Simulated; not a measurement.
Relaxed sheet of GdSBr:

```
CELL_PARAMETERS angstrom
3.93775 0.00000 0.00000
-1.96887 3.41019 0.00000
0.00000 0.00000 32.00000
ATOMIC_POSITIONS crystal
Gd 0.00000 0.00000 0.50660
S 0.33333 0.66667 0.54991
Br 0.33333 0.66667 0.44349
```

The calculation used DFT PBE+U+D3(BJ), scalar-relativistic, plane waves, PAW. Settings: cutoff 420 eV, Γ-centred mesh 9×9×1 on the computed 3-atom cell, Gaussian smearing of 0.02 eV; U_eff Gd 6.00 eV on the f shells (Löwdin-orthogonalised atomic orbitals); collinear spin with starting moments 7.7 0.0 0.0 μB. The sheet is isolated along c (Coulomb cut-off).

Atoms relax at each strain; gaps are the least on the k mesh and, where one was run, the band path; stress is positive in compression. Unstrained, the thickness is 3.405 Å; its gap was read on the k mesh alone and doesn't compare with the rows, so it is left out.

Problem. How does it respond to biaxial strain?

Solution. 
```
strain (%)  ΔE (meV/cell)  σxx (N/m)  σyy (N/m)      gap  thickness (Å)
        -4           95.1       3.05       3.05  2.55 eV          3.498
        -2           23.0       1.43       1.43  2.53 eV          3.450
        +2           21.9      -1.26      -1.26  2.38 eV          3.362
        +4           85.3      -2.38      -2.38  2.29 eV          3.327
        +7          250.6      -3.80      -3.80  2.11 eV          3.280
```

The state reached may not be the lowest one. Spin-orbit coupling is left out, which matters for the bands of heavy elements. The sheet is a generated trial structure of the 1H type, which may not exist.

The stresses at ±2 % give slopes of 67 (xx) and 67 N/m (yy), which are C11 + C12 and C22 + C12 of the sheet. The energy agrees: (ΔE₊ + ΔE₋)/(ε²·A) with A = 13.43 Å² is 134 N/m, against their sum of 134 N/m.

Wall-clock times with 3 atoms in the input, where recorded: PBE+U+D3(BJ) cell relaxation, 27 s; PBE+U+D3(BJ) relaxation (5 runs), 46 to 70 s each. They ran on 4 threads of Arm Neoverse V1. Launch command: `dft run input.yaml --threads 4 --pin off --max-ram 10240MiB --backend cpu --events-out ev --progress --plain --runs-dir out`. Each time covers all that its run computed. The hosts were shared with other jobs. The program was a development build.
